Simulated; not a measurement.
## Calculated ¹⁸¹Ta nuclear quadrupole resonance for TaNO at a changed volume

Cell: a COD entry, relaxed with PBE at fixed cell and then changed (volume scaled by 1.02, ions relaxed).

```cif
data_TaNO
_symmetry_space_group_name_H-M 'P2_1/c'
_symmetry_Int_Tables_number 14
_cell_length_a 5.0230
_cell_length_b 5.0834
_cell_length_c 5.2344
_cell_angle_alpha 90.000
_cell_angle_beta 99.800
_cell_angle_gamma 90.000
loop_
_atom_site_label
_atom_site_type_symbol
_atom_site_symmetry_multiplicity
_atom_site_Wyckoff_symbol
_atom_site_fract_x
_atom_site_fract_y
_atom_site_fract_z
Ta Ta 4 e 0.2935 0.0460 0.2161
N N 4 e 0.4450 0.7559 0.4785
O O 4 e 0.0622 0.3258 0.3473
```

One atom of each set is listed.

The numbers come from a DFT calculation (PBE, plane waves and PAW, scalar-relativistic, 420 eV cutoff, Γ-centred 6×6×6 k-points, Fermi–Dirac smearing 0.02 eV).

¹⁸¹Ta: I = 7/2, Q = 3170 mb (year-2017 value). Static lattice, zero field.

Q: Predict the zero-field ¹⁸¹Ta lines of each site.

A: For I = 7/2 and η = 0 the lines are |C_Q|/14 times 1, 2 and 3; η shifts the lowest up most.

```json
{"site": "Ta", "atoms": "4", "V_zz (10²¹ V/m²)": "-12.82", "C_Q (MHz)": "-983", "η": "0.89", "line frequencies (MHz)": "129.4, 172.2, 192.7"}
```

Without spin–orbit coupling the gradients at and beside Ta can be off by some per cent, at some sites by more. With these PAW files V_zz is typically within 2 to 3 % of all-electron values, but misses above 10 % occur on Ta.

Cost: the run behind this (12 atoms in its input) took 38 s on 4 threads of Intel Xeon Platinum 8259CL (Skylake/Cascade Lake), with a peak memory of 0.94 GiB. Launch command: `dft run input.yaml --threads 4 --pin off --max-ram 8192MiB --backend cpu --events-out ev --progress --plain --runs-dir out`. The host was shared with other jobs. The program was a development build.
